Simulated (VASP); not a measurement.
A run of VASP 6.6.1 is set up as follows.

File INCAR:

```
ALGO = Normal ; EDIFF = 1E-8
ENCUT = 520 ; GGA = PE
ISIF = 2 ; ISMEAR = -1
ISPIN = 2 ; LASPH = T
LCHARG = F ; LEFG = T
LMAXMIX = 4 ; LORBIT = 11
LREAL = F ; LWAVE = F
MAGMOM = 1.5 1.5 ; NBANDS = 24
NELM = 150 ; PREC = Accurate
SIGMA = 0.08
```

The input KPOINTS:

```
k-points
0
Gamma
  10 10 10
```

File POSCAR:

```
V
1.0
    0.0000000000      2.6871381687      2.6871381687
    2.6871381687      0.0000000000      2.6871381687
    2.6871381687      2.6871381687      0.0000000000
V
2
Direct
    0.0000000000      0.0000000000      0.0000000000
    0.2500000000      0.2500000000      0.2500000000
```

Potentials or basis: VASP PAW PBE potentials, release 64 (V_sv).

The run is started by

```bash
$ cat potpaw_PBE.64/V_sv/POTCAR > POTCAR
$ mpirun -np 1 vasp_std > vasp.out
```

**Question.** Predict the pressure.

**Answer.** 3.7 GPa.

**Question.** Predict the band gap on the k mesh.

**Answer.** None (metal or under the smearing width).

Electric field gradients, principal values (V/Å²):
| atom | Vxx | Vyy | Vzz |
| --- | --- | --- | --- |
| 1 V | -0.002 | -0.002 | 0.005 |
| 2 V | -0.002 | -0.002 | 0.005 |

Cost: the VASP run behind this (2 atoms in its input) needed 65 s of wall time on one MPI rank of Intel Xeon Platinum 8488C (Sapphire Rapids). The host was shared with other jobs.
